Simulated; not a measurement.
Computed with DFT PBE, scalar-relativistic, plane waves, PAW. Settings: cutoff 420 eV, Γ-centred meshes spaced at most about 0.3 Å⁻¹, and about 0.25 Å⁻¹ or finer for metals (2π included), Gaussian smearing. No spin polarisation.

These are static total energies at zero pressure.

Compare these two cells of CdGa2O2, each relaxed at this level.

A.

```
Cd Ga O
1.0
     3.10042    0.00000    0.00000
    -1.55021    2.68504    0.00000
     0.00000    0.00000   20.85341
Cd Ga O
2 4 4
Cartesian
  0.0000 0.0000 0.0000
  0.0000 0.0000 10.4267
  0.0000 1.7900 2.4489
  1.5502 0.8950 12.8756
  0.0000 1.7900 7.9778
  1.5502 0.8950 18.4045
  1.5502 0.8950 3.2024
  0.0000 1.7900 13.6291
  1.5502 0.8950 7.2243
  0.0000 1.7900 17.6510
```

B.

```
Cd Ga O
1.0
     3.28887    0.00000    0.00000
     0.00064    4.07075    0.00000
     0.47198    1.87024    6.83748
Cd Ga O
1 2 2
Direct
  0.00000 0.00000 0.00000
  0.76681 0.80701 0.37352
  0.23319 0.19299 0.62648
  0.75246 0.26561 0.46688
  0.24754 0.73439 0.53312
```

Question: Which form is favoured at zero pressure, and by what margin per atom?

Answer: B is lower, by 62 meV/atom. A has space group P6_3/mmc (No. 194), 17.4 Å³/atom and no gap on its mesh; B has space group P-1 (No. 2), 18.3 Å³/atom and a gap of 0.22 eV. Counting O atoms around Cd and Ga (those within 1.25 times the shortest such distance or 1.15 times the sum of covalent radii, 1.27 where that leaves under three; a plus sign parts nearer from farther groups; the shortest distance is added where it exceeds 1.18 times the sum of covalent radii), A has Cd 6 from 3.7 Å, Ga 3 and B has Cd 6+6 from 3.8 Å, Ga 4. Both come from invented guesses.

Weakly bound directions are ill-defined at this level, which has no dispersion term (P6_3/mmc), and this can change margins and order among such cells. Kohn–Sham gaps at this level usually fall short of measured ones. Cells relaxed within their symmetry can be saddle points.
